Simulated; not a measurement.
An input:

```yaml
crystal:
  lattice:
    - [1.8514307417, 1.0689240371, 3.5092573593]
    - [-1.8514307417, 1.0689240371, 3.5092573593]
    - [0.0, -2.1378480742, 3.5092573593]
  atoms:
    - { symbol: As, position: [0.7737100447, 0.7737100447, 0.7737100447] }
    - { symbol: As, position: [0.2262899553, 0.2262899553, 0.2262899553] }
hamiltonian:
  xc: pbe
  pseudopotentials:
    kind: paw
    paw:
      As: "pseudopotentials/As.paw"
basis:
  ecutwfc: 420
  fft_grid_basis: typed
kpoints:
  mp_grid: { grid: [16, 16, 16], shift: [0, 0, 0] }
magnetization:
  spin_polarized: false
scf:
  occupations: { method: fermi_dirac, width: 0.1 }
output:
  stress: true
```

and its output:

```
Engine: dft, x86_64-unknown-linux-gnu
Pseudopotentials: kind: paw
Pseudopotential: As, paw, valence charge 15, recommended cutoff 420 eV (normal) 
Functional definition: PBE
  parameter kappa = 0.804
  parameter beta = 0.06672455060314922
  exchange = pbe_x(kappa = kappa, mu = beta*pi^2/3)
  correlation = pbe_c(beta = beta)
Crystal: 2 atoms, lattice volume = 41.670 Å³
Basis set: ecut = 420 eV, 833 PW (Γ)
Bands: 19, of which v1, the nominal top of the filled ones, is band 15 counted from 1 (14 counted from 0)
Symmetry: 12 space group operations
Space group: R-3m (ITA 166), of the structure as read, at distance tolerance 3.5e-5 Å
k-points: 417 of 4096
Non-local potential: As, projectors of the file, l = 0: 2, l = 1: 2, l = 2: 3, l = 3: 1
PAW form: soft (Blöchl's): semilocal exchange-correlation on the pseudo side does not see the compensation charge
PAW one-centre angular grid: As, 590 points (default); XC on 64 Gauss nodes
Initial density: superposition of atomic densities (neutral atoms: chi_scale 0, normalization atom), corrected by the library's trained network
Initial wavefunctions: pseudopotential atomic-orbital guess
Functional: x = pbe(κ = 0.804, μ = 0.2195149727645171), c = pbe(β = 0.06672455060314922)
SCF iter   1: F=—  HF=-9712.203871 eV  |F-HF|=—  |Δ(HF+E_count)|=         —  Δρ=1.57e-3  dr2=8.55e-4  ethr=1.77e-3  ⟨swp⟩=5.4  Hψ=37513  notcnv=0
SCF iter   2: F=—  HF=-9712.203679 eV  |F-HF|=—  |Δ(HF+E_count)|=   1.92e-4  Δρ=9.55e-4  dr2=3.03e-4  ethr=2.85e-6  ⟨swp⟩=2.1  Hψ=15983  notcnv=0
SCF iter   3: F=—  HF=-9712.203788 eV  |F-HF|=—  |Δ(HF+E_count)|=   1.09e-4  Δρ=2.98e-4  dr2=4.28e-5  ethr=1.01e-6  ⟨swp⟩=2.0  Hψ=14191  notcnv=0
SCF iter   4: F=—  HF=-9712.203780 eV  |F-HF|=—  |Δ(HF+E_count)|=   8.05e-6  Δρ=1.19e-4  dr2=6.42e-6  ethr=1.43e-7  ⟨swp⟩=2.0  Hψ=14192  notcnv=0
SCF iter   5: F=—  HF=-9712.203780 eV  |F-HF|=—  |Δ(HF+E_count)|=   6.53e-7  Δρ=3.82e-5  dr2=7.38e-7  ethr=2.14e-8  ⟨swp⟩=2.0  Hψ=14190  notcnv=0
SCF iter   6: F=—  HF=-9712.203779 eV  |F-HF|=—  |Δ(HF+E_count)|=   7.34e-7  Δρ=1.55e-5  dr2=1.29e-7  ethr=2.46e-9  ⟨swp⟩=2.0  Hψ=14192  notcnv=0
SCF iter   7: F=-9712.203779 eV  HF=-9712.203779 eV  |F-HF|=3.46e-9  |Δ(HF+E_count)|=   3.54e-8  Δρ=3.81e-6  dr2=9.07e-9  ethr=3.33e-10  ⟨swp⟩=4.0  Hψ=28190  notcnv=0
SCF 1 converged in 7 iterations: F = -9712.203779 eV  dr2 = 9.07e-9
SCF converged after 7 iterations
Free energy (F): -9712.203779 eV
Harris-Foulkes:  -9712.203779 eV  (|F-HF|=3.46e-9)
Internal energy: -9712.193810 eV  (E = F + TS)
E sigma→0 (E₀):  -9712.198795 eV
Entropy (-TS):   -0.009969 eV (-4.984 meV/atom)
Fermi energy:    11.450305 eV
--- Per-component energies (eV) ---
  E_band       = -452.705137
  E_kinetic    = 206.609830
  E_local      = -3289.939394  (includes V_loc(G=0)·N_el)
  E_nonlocal   = -1341.343745
  E_hartree    = 1832.707862
  E_xc         = -159.293336
  E_vxc        = -159.540496  (∫ρ·V_xc dr)
  E_paw        = -3669.144257  (= ΣΔE_a)
  E_vpaw       = 466.090785  (= ΣTr[D̂ρ^β])
  E_aug_tail   = 0.000015  (compensation charges beyond the density's cutoff)
  E_ewald      = -3291.790785
  E_smearing   = -0.009969  (= −TS)
  E_closure    = 0.000000  (closes the sum)
  Σ components = -9712.203779   (vs F -9712.203779, Δ=0.00e0)
--- Stress (GPa, compression-positive) ---
        7.490908      -0.000000       0.000000
       -0.000000       7.490908      -0.000000
       -0.000000      -0.000000       5.436832
  P = ⅓ Tr σ = 6.8062 GPa (68.062 kbar)
```

The PBE equation of state behind this (2 atoms in its input) took 18 s on one thread (processor not recorded). The program was a development build.
